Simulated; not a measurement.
input.yaml

```yaml
crystal:
  lattice:
    - [-1.4866684265, 1.4866684265, 1.4866684265]
    - [1.4866684265, -1.4866684265, 1.4866684265]
    - [1.4866684265, 1.4866684265, -1.4866684265]
  atoms:
    - { symbol: P, position: [0.0, 0.0, 0.0] }
hamiltonian:
  xc: pbesol
  pseudopotentials:
    kind: paw
    paw:
      P: "pseudopotentials/P.paw"
basis:
  ecutwfc: 420
  fft_grid_basis: typed
kpoints:
  mp_grid: { grid: [16, 16, 16], shift: [0, 0, 0] }
magnetization:
  spin_polarized: false
scf:
  occupations: { method: fermi_dirac, width: 0.1 }
  lower_state_search: "off"
output:
  stress: true
```

Output

```
Warning: the record states the generating functional pbe (its physics header spells it `PBE`), which answers neither for hamiltonian.xc's functional nor for the pbesol family's — results may be inconsistent (PPs are generated against a specific XC)
Engine: dft, aarch64-unknown-linux-gnu
Pseudopotentials: kind: paw
Pseudopotential: P, paw, valence charge 5, recommended cutoff 420 eV (normal) 
Functional definition: PBEsol
  exchange = pbesol_x
  correlation = pbesol_c
Crystal: 1 atoms, lattice volume = 13.143 Å³
Basis set: ecut = 420 eV, 249 PW (Γ)
Bands: 7, of which v1, the nominal top of the filled ones, is band 3 counted from 1 (2 counted from 0)
Symmetry: 48 space group operations
Space group: Im-3m (ITA 229), of the structure as read, at distance tolerance 2.4e-5 Å
k-points: 145 of 4096
Non-local potential: P, projectors of the file, l = 0: 2, l = 1: 2, l = 2: 2
PAW form: soft (Blöchl's): semilocal exchange-correlation on the pseudo side does not see the compensation charge
PAW frozen core: P, regenerated for the run's functional, and the local potential with it (the file was generated under x = pbe(κ = 0.804, μ = 0.2195149727645171), c = pbe(β = 0.06672455060314922))
PAW one-centre angular grid: P, 110 points (default); XC on 64 Gauss nodes
Initial density: superposition of atomic densities (neutral atoms: chi_scale 0, normalization atom), corrected by the library's trained network
Initial wavefunctions: pseudopotential atomic-orbital guess
Functional: x = pbesol(κ = 0.804, μ = 0.12345679012345678), c = pbesol(β = 0.046)
SCF iter   1: F=—  HF=-739.505046 eV  |F-HF|=—  |Δ(HF+E_count)|=         —  Δρ=2.65e-3  dr2=3.56e-4  ethr=1.77e-3  ⟨swp⟩=6.2  Hψ=9643  notcnv=0
SCF iter   2: F=—  HF=-739.505081 eV  |F-HF|=—  |Δ(HF+E_count)|=   3.40e-5  Δρ=1.34e-3  dr2=9.32e-5  ethr=7.13e-6  ⟨swp⟩=1.8  Hψ=2321  notcnv=0
SCF iter   3: F=—  HF=-739.505094 eV  |F-HF|=—  |Δ(HF+E_count)|=   1.39e-5  Δρ=1.74e-4  dr2=3.75e-6  ethr=1.86e-6  ⟨swp⟩=2.0  Hψ=1354  notcnv=0
SCF iter   4: F=—  HF=-739.505093 eV  |F-HF|=—  |Δ(HF+E_count)|=   1.47e-6  Δρ=8.86e-5  dr2=9.46e-7  ethr=7.50e-8  ⟨swp⟩=1.0  Hψ=986  notcnv=0
iter 5 did not close the SCF: its close was put off for the readings that it lacked (scf_convergence_deferred on its scf_iter line)
SCF iter   5: F=-739.505092 eV  HF=-739.505092 eV  |F-HF|=1.69e-9  |Δ(HF+E_count)|=   4.93e-7  Δρ=6.20e-6  dr2=4.00e-9  ethr=1.89e-8  ⟨swp⟩=2.3  Hψ=1361  notcnv=0
SCF iter   6: F=-739.505092 eV  HF=-739.505092 eV  |F-HF|=4.82e-10  |Δ(HF+E_count)|=  8.68e-10  Δρ=2.56e-6  dr2=8.09e-10  ethr=8.01e-11  ⟨swp⟩=1.8  Hψ=2650  notcnv=0
SCF 1 converged in 6 iterations: F = -739.505092 eV  dr2 = 8.09e-10
SCF converged after 6 iterations
Free energy (F): -739.505092 eV
Harris-Foulkes:  -739.505092 eV  (|F-HF|=4.82e-10)
Internal energy: -739.487665 eV  (E = F + TS)
E sigma→0 (E₀):  -739.496379 eV
Entropy (-TS):   -0.017427 eV (-17.427 meV/atom)
Fermi energy:    12.678251 eV
--- Per-component energies (eV) ---
  E_band       = 29.360594
  E_kinetic    = 71.782315
  E_local      = -10.887899  (includes V_loc(G=0)·N_el)
  E_nonlocal   = 33.616356
  E_hartree    = 2.210354
  E_xc         = -61.966341
  E_vxc        = -62.022541  (∫ρ·V_xc dr)
  E_paw        = -553.981895  (= ΣΔE_a)
  E_vpaw       = -7.548423  (= ΣTr[D̂ρ^β])
  E_aug_tail   = 0.000003  (compensation charges beyond the density's cutoff)
  E_ewald      = -220.306654
  E_core_change = 0.046096  (= ΣΔE_core)
  E_smearing   = -0.017427  (= −TS)
  E_closure    = 0.000000  (closes the sum)
  Σ components = -739.505092   (vs F -739.505092, Δ=0.00e0)
--- Stress (GPa, compression-positive) ---
        4.605794      -0.000000       0.000000
        0.000000       4.605794       0.000000
        0.000000      -0.000000       4.605794
  P = ⅓ Tr σ = 4.6058 GPa (46.058 kbar)
```

Time and hardware: the PBEsol equation of state behind this took 1.1 s (wall time) on 2 threads (processor not recorded). The program was a development build.
